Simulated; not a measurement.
Relaxed sheet of LuSI:

```xyz
3
Lattice="4.0259 0.0000 0.0000 -2.0129 3.4865 0.0000 0.0000 0.0000 32.0000" Properties=species:S:1:pos:R:3 pbc="T T F"
Lu    0.0000    0.0000   16.3112
S     0.0000    2.3243   17.4469
I     2.0129    1.1622   14.2419
```

Computed with an electronic-structure code, DFT PBE+D3(BJ), scalar-relativistic, plane waves, PAW. Plane waves to 420 eV, a k mesh through Γ of 9×9×1 on the computed 3-atom cell and Gaussian smearing (0.02 eV); no spin polarisation. The sheet is isolated along c (Coulomb cut-off).

Atoms relax at each strain; gaps are the least on the k mesh and, where one was run, the band path; stress is positive in compression. Unstrained, the thickness is 3.205 Å; its gap was read on the k mesh alone and doesn't compare with the rows, so it is left out.

Task: How does it respond to biaxial strain?

Result: 
```
strain (%)  ΔE (meV/cell)  σxx (N/m)  σyy (N/m)      gap  thickness (Å)
        -4           88.2       2.74       2.74  2.64 eV          3.355
        -2           21.1       1.26       1.26  2.90 eV          3.281
        +2           20.2      -1.11      -1.11  3.28 eV          3.130
        +4           77.6      -2.07      -2.07  3.41 eV          3.054
        +7          226.1      -3.26      -3.26  3.48 eV          2.934
```

Spin-orbit coupling is left out, which matters for the bands of heavy elements. The sheet is a generated trial structure of the 1T type, which may not exist.

The stresses at ±2 % give slopes of 59 (xx) and 59 N/m (yy), which are C11 + C12 and C22 + C12 of the sheet. The energy agrees: (ΔE₊ + ΔE₋)/(ε²·A) with A = 14.04 Å² is 118 N/m, against their sum of 118 N/m.

Wall times with 3 atoms in the input, where recorded: PBE+D3(BJ) cell relaxation, 27 s; PBE+D3(BJ) relaxation (5 runs), 42 to 88 s each. They ran on 2 threads of Arm Neoverse V1. Launch command: `dft run input.yaml --threads 2 --pin off --max-ram 5632MiB --backend cpu --events-out ev --progress --plain --runs-dir out`. The times give a sense of scale, and aren't a controlled comparison. The hosts were shared with other jobs. The program was a development build.
